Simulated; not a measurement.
## Gd and La sharing the Gd sites of GdTl3

All numbers are calculated (r2SCAN, collinear spin where a start has a moment, no spin-orbit coupling; PAW set soft_2, 500 eV, k-mesh 4×4×4), not measured.

End member GdTl3, relaxed:

```cif
data_structure
_symmetry_space_group_name_H-M 'Pm-3m'
_symmetry_Int_Tables_number 221
_cell_length_a 4.7489
_cell_length_b 4.7489
_cell_length_c 4.7489
_cell_angle_alpha 90.000
_cell_angle_beta 90.000
_cell_angle_gamma 90.000
_cell_volume 107.09
loop_
_atom_site_label
_atom_site_type_symbol
_atom_site_symmetry_multiplicity
_atom_site_Wyckoff_symbol
_atom_site_fract_x
_atom_site_fract_y
_atom_site_fract_z
_atom_site_occupancy
Gd1 Gd 1 a 0.00000 0.00000 0.00000 1
Tl1 Tl 3 c 0.00000 0.50000 0.50000 1
```

The end members, relaxed in this structure: Gd: 26.77 Å³ an atom; La: 28.80 Å³ an atom. The 4 Gd sites of a small cell are then shared in one or more ways, and cell and atoms relax.

Q: What does mixing cost, and does the volume follow the mean of the end members?

A: 

```json
{"sites taken": "1 Gd, 3 La", "mixing energy (meV a mixed site)": "-0.2", "volume (Å³ an atom)": "28.19", "volume over the mean of the ends (%)": "-0.4", "moment (μB)": "7.3"}
{"sites taken": "3 Gd, 1 La", "mixing energy (meV a mixed site)": "-11", "volume (Å³ an atom)": "27.18", "volume over the mean of the ends (%)": "-0.3", "moment (μB)": "7.3"}
{"sites taken": "2 Gd, 2 La", "mixing energy (meV a mixed site)": "-0.6", "volume (Å³ an atom)": "27.67", "volume over the mean of the ends (%)": "-0.4", "moment (μB)": "14.4"}
```

Mixing costs or gains less than 20 meV a site, which is within the noise of k mesh and relaxation, so the sign isn't settled. Ideal mixing entropy is worth up to 18 meV a site at 300 K and 60 meV at 1000 K, so the crystal should mix when hot. The end members were relaxed in their own small cells and meshes; in the cell and mesh used here they stand at -0.14 and -0.18 GPa, the mixed cells at up to 0.05 GPa, so excess volumes under about 1 % aren't settled.

One relaxed mixed cell (La3GdTl12):

```
mixed
1.0
    -4.8306    4.8313    4.8305
     4.8306   -4.8312    4.8305
     4.8309    4.8315   -4.8305
La Gd Tl
3 1 12
Direct
  0.4998 0.9994 0.4999
  0.9999 0.4994 0.4999
  0.4999 0.4993 0.9998
  0.9999 0.9993 0.9999
  0.5045 0.7521 0.7525
  0.9998 0.2470 0.7522
  0.9999 0.7517 0.2476
  0.4952 0.2466 0.2472
  0.2478 0.2473 0.4953
  0.7518 0.7513 0.5044
  0.7521 0.2470 0.9998
  0.2475 0.7515 0.9999
  0.2475 0.4945 0.2476
  0.7525 0.9994 0.2478
  0.7522 0.5041 0.7522
  0.2471 0.9993 0.7519
```

Caveats: Gd without a U keeps its half-filled shell, but its 4f levels lie too near the Fermi level; open f or d shells may hold a state above the lowest; a small cell repeats its arrangement periodically, so this isn't a truly random crystal; the end members kept the symmetry of the structure while the mixed cells were free to distort, which can lower these; an end member made by putting another element on the site need not exist, and other phases weren't compared.

Wall-clock times, where recorded: r2SCAN single point (2 runs, 16 atoms), 4.2 to 21 s each; r2SCAN cell relaxation (5 runs, 4 to 16 atoms), 3.3 s to 8.3 min each. They ran on 8 threads of Intel Xeon 6975P-C (Granite Rapids). Launch command: `dft run input.yaml --threads 8 --pin off --max-ram 14336MiB --backend cpu --events-out ev --progress --plain --runs-dir out`. Each time covers all that its run computed. The hosts were shared with other jobs. The program was a development build.
